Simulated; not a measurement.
The calculation used DFT PBE, scalar-relativistic, plane waves, PAW. All cells share a 420 eV cutoff and Γ-centred k meshes spaced at most about 0.3 Å⁻¹ (about 0.25 or finer for metals, 2π included). No spin polarisation.

These are static total energies at zero pressure.

Compare these two cells of LiSi2N2, each relaxed at this level.

A.

```
CELL_PARAMETERS angstrom
-1.45371 1.95894 3.90588
1.45371 -1.95894 3.90588
1.45371 1.95894 -3.90588
ATOMIC_POSITIONS crystal
Li 0.50000 0.50000 0.00000
Si 0.84989 0.84989 0.00000
Si 0.15011 0.15011 0.00000
N 0.69230 0.19230 0.50000
N 0.30770 0.80770 0.50000
```

B.

```
CELL_PARAMETERS angstrom
4.93299 0.00000 0.00000
0.00000 2.88680 0.00000
-0.20980 0.00000 8.53387
ATOMIC_POSITIONS crystal
Li 0.46713 0.50000 0.02631
Li 0.01530 0.00000 0.00520
Si 0.82060 0.50000 0.27810
Si 0.32178 0.00000 0.27415
Si 0.67537 0.00000 0.59949
Si 0.18235 0.50000 0.74839
N 0.84548 0.50000 0.65562
N 0.35442 0.00000 0.67652
N 0.65932 0.00000 0.38292
N 0.15824 0.50000 0.35330
```

Problem. Which is lower in energy, and by how much?

Solution. B is lower, by 152 meV/atom. A has space group Immm (No. 71), 8.9 Å³/atom and no gap on its mesh; B has space group Pm (No. 6), 12.2 Å³/atom and a gap of 0.19 eV. The shortest distance is 1.90 Å (Si–N) in A and 1.73 Å (Si–N) in B. A holds Si–Si pairs (shortest 2.35 Å); in B the shortest Si–Si distance is 2.85 Å, near bonding range too. The lower one is the more open, so pressure narrows the difference. In A, around Li lie 4 N at 2.09 Å; around Si lie 4 N at 1.90–1.99 Å and 1 Si at 2.35 Å; N is surrounded by 4 Si at 1.90–1.99 Å and 2 Li at 2.09 Å. In B, Li on its first site is surrounded by 2 Li at 2.66 Å, 4 Si at 2.67–2.73 Å, 2 Li at 2.89 Å and 2 Li at 3.07 Å; Si on its first site is surrounded by 1 N at 1.77 Å, 2 N at 1.88 Å, 1 Li at 2.73 Å, 6 Si at 2.85–2.89 Å and 2 Li at 2.92 Å; N on its first site is surrounded by 3 Si at 1.73–1.82 Å, 9 N at 2.83–3.04 Å, 1 Si at 3.22 Å, 3 Si at 3.38–3.41 Å and 2 Li at 3.40 Å; 7 more sites not described. Origin: A and B, each invented, then shaken at random and relaxed again.

Kohn–Sham gaps at this level usually fall short of measured ones. In Immm an odd number of electrons in the primitive cell allows no gap without spin; a larger cell or a magnetic state could open one. Cells relaxed within their symmetry can be saddle points.
